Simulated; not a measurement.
The elements of this relaxed trial crystal are hidden behind letters.

```
lattice vectors (Å)
   3.4221    0.0000    0.0000
   0.0000    3.4221    0.0000
   0.0000    0.0000    5.9529
fractional positions
X 0.0000 0.0000 0.0000
X 0.5000 0.5000 0.2606
X 0.5000 0.5000 0.7394
Z 0.0000 0.0000 0.5000
```

Theory: DFT PBE, scalar-relativistic, plane waves, PAW. The final run on the 4-atom cell used 420 eV, a Γ-centred 14×14×8 mesh, 0.10 eV smearing and no spin polarisation.

```
Space group                                : P4/mmm (No. 123)
Conventional cell                          : a = 3.422 Å, c = 5.953 Å
Volume per atom                            : 17.43 Å³
Density                                    : 14.66 g/cm³
Energy over the elements                   : −0.18 eV/atom
Gap on the 14×14×8 mesh of the 4-atom cell : 0 eV (a metal)
```

Energies are uncorrected and count from the elements' standard states at the same level.

Q: X is a d-block element of period 6 and Z is a p-block element of period 4. Which elements are they?

A: X = Ta, Z = Ge, so the formula is Ta3Ge. Density times volume gives a mean mass of 14.66 × 17.43/1.6605 = 153.9 u per atom, and this set has 153.9 u. Ta on a site of symmetry 4/mmm has 8 Ta at 2.87 Å, 2 Ge at 2.98 Å and 4 Ta at 3.42 Å; Ta on a site of symmetry 4mm is surrounded by 4 Ge at 2.81 Å, 5 Ta at 2.85–2.87 Å, 1 Ta at 3.10 Å and 4 Ta at 3.42 Å; around Ge lie 10 Ta at 2.81–2.98 Å and 4 Ge at 3.42 Å. Other sets within the hints have nearly the same mass, so mass alone doesn't settle it; this one was computed.

Spin–orbit coupling, which can matter for Ta, is left out. A later test with randomly moved atoms came back to the same energy, though modes that don't fit the test's cell weren't probed.

Wall time of the runs with 4 atoms in the input, where recorded: PBE single point, 3.2 s; PBE cell relaxation (3 runs), 19 to 81 s each. They ran on one thread of Arm Neoverse V2. Launch command: `dft run input.yaml --threads 1 --pin off --max-ram 2560MiB --backend cpu --events-out ev --progress --plain --runs-dir out`. This isn't a like-for-like benchmark. The hosts were shared, so the times are rough. The program was a development build.
